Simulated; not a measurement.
Theory: DFT PBE, scalar-relativistic, plane waves, PAW. Cutoff 420 eV, Γ-centred meshes of about 0.25 Å⁻¹ or finer for metals and 0.3 Å⁻¹ for insulators (2π included), Gaussian smearing. No spin polarisation.

Temperature and zero-point effects are left out.

Compare these two cells of BeSe₂, each relaxed at this level.

A.

```xyz
6
Lattice="-2.0766 4.5590 3.1299 2.0766 -4.5590 3.1299 2.0766 4.5590 -3.1299" Properties=species:S:1:pos:R:3 pbc="T T T"
Be    0.0000    0.0000    1.5649
Be    0.0000    0.0000    4.6948
Se    1.3258    0.9974    0.0000
Se    0.7508    5.5564    0.0000
Se    1.3258   -0.9974    3.1299
Se    0.7508    3.5616    3.1299
```

B.

```xyz
12
Lattice="5.9397 0.0000 0.0000 0.0000 5.9397 0.0000 0.0000 0.0000 5.9397" Properties=species:S:1:pos:R:3 pbc="T T T"
Be    2.9698    0.0000    2.9698
Be    0.0000    0.0000    0.0000
Be    2.9698    2.9698    0.0000
Be    0.0000    2.9698    2.9698
Se    3.6611    5.2484    0.6913
Se    2.2785    0.6913    5.2484
Se    3.6611    3.6611    3.6611
Se    2.2785    2.2785    2.2785
Se    5.2484    0.6913    3.6611
Se    0.6913    5.2484    2.2785
Se    0.6913    3.6611    5.2484
Se    5.2484    2.2785    0.6913
```

Question: Which is lower in energy, and by how much?

Answer: A is lower, by 98 meV/atom. A has space group Ibam (No. 72), 19.8 Å³/atom and a gap of 0.69 eV on its mesh; B has the pyrite type, space group Pa-3 (No. 205), 17.5 Å³/atom and a gap of 0.75 eV. Counting Se atoms around Be (those within 1.25 times the shortest such distance or 1.15 times the sum of covalent radii), A has Be 4 and B has Be 6. A and B both hold Se–Se pairs. In A, Be is surrounded by 4 Se at 2.28 Å; Se is surrounded by 2 Be at 2.28 Å and 1 Se at 2.50 Å. In B, around Be lie 6 Se at 2.48 Å; around Se lie 1 Se at 2.39 Å and 3 Be at 2.48 Å. Both come from trial cells of a structure search, whose lowest cell (P4/nmm, 26.1 Å³/atom) lies 30 meV/atom below the lower of the two.

No dispersion correction is applied, so the spacing and binding between layers, chains or molecules are poorly described (Ibam), and this can change margins and order among such cells. Kohn–Sham gaps at this level usually fall short of measured ones. With atoms moved at random, A came back. B had no clear such test and can be a saddle point. Some types were kept out of the candidates beforehand, so the set may lack a known form.

Time and hardware: 3 of the runs behind this (PBE cell relaxation; inputs of 6 to 12 atoms) needed 34 s to 2.1 min of wall time each, on one thread of AMD EPYC 7R43 (Zen 3). Launch command: `dft run input.yaml --threads 1 --pin off --max-ram 2560MiB --backend cpu --events-out ev --progress --plain --runs-dir out`. The hosts were shared, and the program was a development build.
